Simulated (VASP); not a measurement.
Here is a VASP 6.6.1 calculation.

INCAR

```
  ALGO = Normal
  EDIFF = 1E-7
  ENCUT = 520
  GGA = PE
  ISIF = 2
  ISMEAR = 0
  LASPH = True
  LCHARG = False
  LREAL = False
  LWAVE = False
  NBANDS = 27
  NELM = 60
  PREC = Accurate
  SIGMA = 0.01
```

KPOINTS

```
k-points
0
Gamma
  1 1 1
```

File POSCAR:

```
HC
1.0
   14.0000000000      0.0000000000      0.0000000000
    0.0000000000     13.0000000000      0.0000000000
    0.0000000000      0.0000000000     12.0000000000
C H
6 6
Direct
    0.4004582059      0.4926884842      0.5000000000
    0.4443490923      0.5891811772      0.5000000000
    0.5438912301      0.5964921420      0.5000000000
    0.5995417941      0.5073115158      0.5000000000
    0.5556509077      0.4108188228      0.5000000000
    0.4561087699      0.4035078580      0.5000000000
    0.3227398358      0.4869788693      0.5000000000
    0.4008989578      0.6588104169      0.5000000000
    0.5781599687      0.6718299188      0.5000000000
    0.6772601642      0.5130211307      0.5000000000
    0.5991010422      0.3411895831      0.5000000000
    0.4218400313      0.3281700812      0.5000000000
```

Potentials or basis: VASP PAW PBE potentials, release 64 (C, H).

Command:

```sh
$ cat potpaw_PBE.64/C/POTCAR potpaw_PBE.64/H/POTCAR > POTCAR
$ mpirun -np 1 vasp_gam > vasp.out
```

Predict the largest force.

0.033 eV/Å.

Estimate the gap between the frontier levels.

5.10 eV.

Forces in eV/Å, atoms in the order of the input:
```
C   -0.033 -0.002  0.000
C   -0.018  0.027  0.000
C    0.014  0.030  0.000
C    0.033  0.002  0.000
C    0.018 -0.027  0.000
C   -0.014 -0.030  0.000
H   -0.017 -0.001  0.000
H   -0.009  0.014  0.000
H    0.007  0.015  0.000
H    0.017  0.001  0.000
H    0.009 -0.014  0.000
H   -0.007 -0.015  0.000
```

A hybrid or GW would open this gap; PBE tends to underestimate it.

Run time: the PBE single point behind this (12 atoms in its input) took 2.5 min (wall time) on one MPI rank of Intel Xeon 6975P-C (Granite Rapids). The host was shared with other jobs.
